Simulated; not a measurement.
## Bands of LaP

```
La P
1.0
     0.00000    3.02607    3.02607
     3.02607    0.00000    3.02607
     3.02607    3.02607    0.00000
La P
1 1
Cartesian
  0.0000 0.0000 0.0000
  3.0261 3.0261 3.0261
```

Atoms are numbered in the order listed.

The cell was built from the rocksalt type and relaxed in the same program, and has space group Fm-3m; it needn't be a known or the stable phase.

No spin–orbit coupling, which matters for the heavy atoms here.

Computed with an electronic-structure code, DFT, PBE, all-electron LAPW, scalar-relativistic.

Sampling and basis: a Γ-centred 11×11×11 k mesh, Fermi–Dirac smearing of 0.08 eV, basis error target 0.25 meV/atom, no spin polarisation.

Points in fractions of the reciprocal vectors of this cell: Γ (0, 0, 0), X (0.5, 0, 0.5), U (0.625, 0.25, 0.625), K (0.375, 0.375, 0.75), L (0.5, 0.5, 0.5), W (0.5, 0.25, 0.75). The path joins them by straight lines in the order Γ–X–U–K–Γ–L–W–X; legs that retrace an earlier one aren't tabulated. Energies are in eV from the Fermi level.

Metal or insulator at this level of theory?

No gap opens: metallic or semimetallic.

Tabulate bands 17 to 24, counted from the lowest band of the run, along the path.


```json
{"k (1/Å)": "0.00", "point": "Γ", "band 17": "-15.40", "band 18": "-9.22", "band 19": "0.00", "band 20": "0.00", "band 21": "0.00", "band 22": "1.71", "band 23": "1.71", "band 24": "1.71"}
{"k (1/Å)": "0.15", "point": "", "band 17": "-15.41", "band 18": "-9.14", "band 19": "-0.50", "band 20": "-0.08", "band 21": "-0.08", "band 22": "1.53", "band 23": "1.90", "band 24": "1.90"}
{"k (1/Å)": "0.30", "point": "", "band 17": "-15.44", "band 18": "-8.92", "band 19": "-1.34", "band 20": "-0.22", "band 21": "-0.22", "band 22": "1.15", "band 23": "2.28", "band 24": "2.28"}
{"k (1/Å)": "0.44", "point": "", "band 17": "-15.48", "band 18": "-8.71", "band 19": "-1.92", "band 20": "-0.32", "band 21": "-0.32", "band 22": "0.74", "band 23": "2.59", "band 24": "2.59"}
{"k (1/Å)": "0.59", "point": "", "band 17": "-15.52", "band 18": "-8.62", "band 19": "-2.04", "band 20": "-0.34", "band 21": "-0.34", "band 22": "0.38", "band 23": "2.72", "band 24": "2.74"}
{"k (1/Å)": "0.74", "point": "", "band 17": "-15.56", "band 18": "-8.69", "band 19": "-1.72", "band 20": "-0.29", "band 21": "-0.29", "band 22": "0.10", "band 23": "2.75", "band 24": "2.79"}
{"k (1/Å)": "0.89", "point": "", "band 17": "-15.58", "band 18": "-8.80", "band 19": "-1.24", "band 20": "-0.24", "band 21": "-0.24", "band 22": "-0.08", "band 23": "2.76", "band 24": "2.80"}
{"k (1/Å)": "1.04", "point": "X", "band 17": "-15.59", "band 18": "-8.85", "band 19": "-1.00", "band 20": "-0.22", "band 21": "-0.22", "band 22": "-0.13", "band 23": "2.77", "band 24": "2.80"}
{"k (1/Å)": "1.09", "point": "", "band 17": "-15.59", "band 18": "-8.84", "band 19": "-1.00", "band 20": "-0.37", "band 21": "-0.24", "band 22": "0.01", "band 23": "2.77", "band 24": "2.80"}
{"k (1/Å)": "1.14", "point": "", "band 17": "-15.59", "band 18": "-8.81", "band 19": "-1.00", "band 20": "-0.56", "band 21": "-0.31", "band 22": "0.19", "band 23": "2.76", "band 24": "2.79"}
{"k (1/Å)": "1.20", "point": "", "band 17": "-15.58", "band 18": "-8.77", "band 19": "-1.02", "band 20": "-0.77", "band 21": "-0.42", "band 22": "0.38", "band 23": "2.75", "band 24": "2.78"}
{"k (1/Å)": "1.25", "point": "", "band 17": "-15.58", "band 18": "-8.71", "band 19": "-1.03", "band 20": "-0.99", "band 21": "-0.55", "band 22": "0.58", "band 23": "2.74", "band 24": "2.77"}
{"k (1/Å)": "1.30", "point": "", "band 17": "-15.57", "band 18": "-8.64", "band 19": "-1.22", "band 20": "-1.05", "band 21": "-0.69", "band 22": "0.80", "band 23": "2.73", "band 24": "2.75"}
{"k (1/Å)": "1.35", "point": "", "band 17": "-15.56", "band 18": "-8.57", "band 19": "-1.45", "band 20": "-1.07", "band 21": "-0.85", "band 22": "1.04", "band 23": "2.72", "band 24": "2.72"}
{"k (1/Å)": "1.41", "point": "U", "band 17": "-15.54", "band 18": "-8.49", "band 19": "-1.67", "band 20": "-1.08", "band 21": "-0.99", "band 22": "1.30", "band 23": "2.69", "band 24": "2.70"}
{"k (1/Å)": "1.50", "point": "", "band 17": "-15.55", "band 18": "-8.44", "band 19": "-1.78", "band 20": "-1.10", "band 21": "-1.07", "band 22": "1.49", "band 23": "2.60", "band 24": "2.73"}
{"k (1/Å)": "1.59", "point": "", "band 17": "-15.56", "band 18": "-8.40", "band 19": "-1.89", "band 20": "-1.13", "band 21": "-1.12", "band 22": "1.75", "band 23": "2.47", "band 24": "2.77"}
{"k (1/Å)": "1.68", "point": "", "band 17": "-15.57", "band 18": "-8.38", "band 19": "-1.95", "band 20": "-1.16", "band 21": "-1.14", "band 22": "2.03", "band 23": "2.28", "band 24": "2.79"}
{"k (1/Å)": "1.77", "point": "", "band 17": "-15.57", "band 18": "-8.38", "band 19": "-1.95", "band 20": "-1.16", "band 21": "-1.14", "band 22": "2.03", "band 23": "2.28", "band 24": "2.79"}
{"k (1/Å)": "1.86", "point": "", "band 17": "-15.56", "band 18": "-8.40", "band 19": "-1.89", "band 20": "-1.13", "band 21": "-1.12", "band 22": "1.75", "band 23": "2.47", "band 24": "2.77"}
{"k (1/Å)": "1.95", "point": "", "band 17": "-15.55", "band 18": "-8.44", "band 19": "-1.78", "band 20": "-1.10", "band 21": "-1.07", "band 22": "1.49", "band 23": "2.60", "band 24": "2.73"}
{"k (1/Å)": "2.04", "point": "K", "band 17": "-15.54", "band 18": "-8.49", "band 19": "-1.67", "band 20": "-1.08", "band 21": "-0.99", "band 22": "1.30", "band 23": "2.69", "band 24": "2.70"}
{"k (1/Å)": "2.20", "point": "", "band 17": "-15.50", "band 18": "-8.26", "band 19": "-2.23", "band 20": "-1.37", "band 21": "-1.11", "band 22": "2.06", "band 23": "2.54", "band 24": "2.62"}
{"k (1/Å)": "2.36", "point": "", "band 17": "-15.47", "band 18": "-8.16", "band 19": "-2.51", "band 20": "-1.56", "band 21": "-1.06", "band 22": "2.32", "band 23": "2.51", "band 24": "2.52"}
{"k (1/Å)": "2.51", "point": "", "band 17": "-15.44", "band 18": "-8.26", "band 19": "-2.40", "band 20": "-1.53", "band 21": "-0.92", "band 22": "2.07", "band 23": "2.34", "band 24": "2.65"}
{"k (1/Å)": "2.67", "point": "", "band 17": "-15.42", "band 18": "-8.53", "band 19": "-1.92", "band 20": "-1.27", "band 21": "-0.67", "band 22": "1.84", "band 23": "2.13", "band 24": "2.58"}
{"k (1/Å)": "2.83", "point": "", "band 17": "-15.41", "band 18": "-8.86", "band 19": "-1.19", "band 20": "-0.81", "band 21": "-0.37", "band 22": "1.69", "band 23": "1.92", "band 24": "2.30"}
{"k (1/Å)": "2.98", "point": "", "band 17": "-15.41", "band 18": "-9.12", "band 19": "-0.41", "band 20": "-0.28", "band 21": "-0.10", "band 22": "1.67", "band 23": "1.77", "band 24": "1.91"}
{"k (1/Å)": "3.14", "point": "Γ", "band 17": "-15.40", "band 18": "-9.22", "band 19": "0.00", "band 20": "0.00", "band 21": "0.00", "band 22": "1.71", "band 23": "1.71", "band 24": "1.71"}
{"k (1/Å)": "3.27", "point": "", "band 17": "-15.41", "band 18": "-9.16", "band 19": "-0.25", "band 20": "-0.16", "band 21": "-0.16", "band 22": "1.71", "band 23": "1.78", "band 24": "1.78"}
{"k (1/Å)": "3.40", "point": "", "band 17": "-15.41", "band 18": "-8.97", "band 19": "-0.82", "band 20": "-0.51", "band 21": "-0.51", "band 22": "1.71", "band 23": "1.97", "band 24": "1.97"}
{"k (1/Å)": "3.53", "point": "", "band 17": "-15.42", "band 18": "-8.69", "band 19": "-1.49", "band 20": "-0.90", "band 21": "-0.90", "band 22": "1.77", "band 23": "2.20", "band 24": "2.20"}
{"k (1/Å)": "3.66", "point": "", "band 17": "-15.43", "band 18": "-8.38", "band 19": "-2.11", "band 20": "-1.25", "band 21": "-1.25", "band 22": "1.91", "band 23": "2.42", "band 24": "2.42"}
{"k (1/Å)": "3.78", "point": "", "band 17": "-15.44", "band 18": "-8.08", "band 19": "-2.63", "band 20": "-1.51", "band 21": "-1.51", "band 22": "2.11", "band 23": "2.55", "band 24": "2.55"}
{"k (1/Å)": "3.91", "point": "", "band 17": "-15.45", "band 18": "-7.87", "band 19": "-2.97", "band 20": "-1.67", "band 21": "-1.67", "band 22": "2.29", "band 23": "2.62", "band 24": "2.62"}
{"k (1/Å)": "4.04", "point": "L", "band 17": "-15.45", "band 18": "-7.79", "band 19": "-3.10", "band 20": "-1.73", "band 21": "-1.73", "band 22": "2.37", "band 23": "2.63", "band 24": "2.63"}
{"k (1/Å)": "4.15", "point": "", "band 17": "-15.46", "band 18": "-7.83", "band 19": "-3.04", "band 20": "-1.70", "band 21": "-1.69", "band 22": "2.36", "band 23": "2.61", "band 24": "2.63"}
{"k (1/Å)": "4.25", "point": "", "band 17": "-15.47", "band 18": "-7.93", "band 19": "-2.86", "band 20": "-1.62", "band 21": "-1.58", "band 22": "2.32", "band 23": "2.55", "band 24": "2.65"}
{"k (1/Å)": "4.36", "point": "", "band 17": "-15.49", "band 18": "-8.07", "band 19": "-2.60", "band 20": "-1.49", "band 21": "-1.43", "band 22": "2.26", "band 23": "2.45", "band 24": "2.68"}
{"k (1/Å)": "4.46", "point": "", "band 17": "-15.52", "band 18": "-8.22", "band 19": "-2.30", "band 20": "-1.34", "band 21": "-1.29", "band 22": "2.19", "band 23": "2.32", "band 24": "2.73"}
{"k (1/Å)": "4.57", "point": "", "band 17": "-15.56", "band 18": "-8.35", "band 19": "-2.02", "band 20": "-1.19", "band 21": "-1.17", "band 22": "2.14", "band 23": "2.21", "band 24": "2.78"}
{"k (1/Å)": "4.67", "point": "", "band 17": "-15.61", "band 18": "-8.43", "band 19": "-1.81", "band 20": "-1.10", "band 21": "-1.09", "band 22": "2.12", "band 23": "2.13", "band 24": "2.82"}
{"k (1/Å)": "4.78", "point": "W", "band 17": "-15.64", "band 18": "-8.46", "band 19": "-1.73", "band 20": "-1.07", "band 21": "-1.07", "band 22": "2.11", "band 23": "2.11", "band 24": "2.83"}
{"k (1/Å)": "4.85", "point": "", "band 17": "-15.64", "band 18": "-8.48", "band 19": "-1.67", "band 20": "-1.08", "band 21": "-1.04", "band 22": "1.81", "band 23": "2.35", "band 24": "2.82"}
{"k (1/Å)": "4.92", "point": "", "band 17": "-15.63", "band 18": "-8.54", "band 19": "-1.49", "band 20": "-1.07", "band 21": "-0.98", "band 22": "1.46", "band 23": "2.52", "band 24": "2.81"}
{"k (1/Å)": "5.00", "point": "", "band 17": "-15.62", "band 18": "-8.62", "band 19": "-1.22", "band 20": "-1.05", "band 21": "-0.89", "band 22": "1.10", "band 23": "2.63", "band 24": "2.80"}
{"k (1/Å)": "5.07", "point": "", "band 17": "-15.61", "band 18": "-8.70", "band 19": "-1.03", "band 20": "-0.89", "band 21": "-0.77", "band 22": "0.74", "band 23": "2.71", "band 24": "2.80"}
{"k (1/Å)": "5.15", "point": "", "band 17": "-15.60", "band 18": "-8.78", "band 19": "-1.01", "band 20": "-0.61", "band 21": "-0.56", "band 22": "0.41", "band 23": "2.75", "band 24": "2.80"}
{"k (1/Å)": "5.22", "point": "", "band 17": "-15.60", "band 18": "-8.83", "band 19": "-1.00", "band 20": "-0.41", "band 21": "-0.31", "band 22": "0.10", "band 23": "2.76", "band 24": "2.80"}
{"k (1/Å)": "5.29", "point": "X", "band 17": "-15.59", "band 18": "-8.85", "band 19": "-1.00", "band 20": "-0.22", "band 21": "-0.22", "band 22": "-0.13", "band 23": "2.77", "band 24": "2.80"}
```

Run time: the run behind this (2 atoms in its input) needed 26 s of wall time on one thread of Arm Neoverse V1. Command: `dft run input.yaml --threads 1 --pin off --max-ram 2048MiB --backend cpu --events-out ev --progress --plain --runs-dir out`. The host was shared with other jobs. The program was a development build.
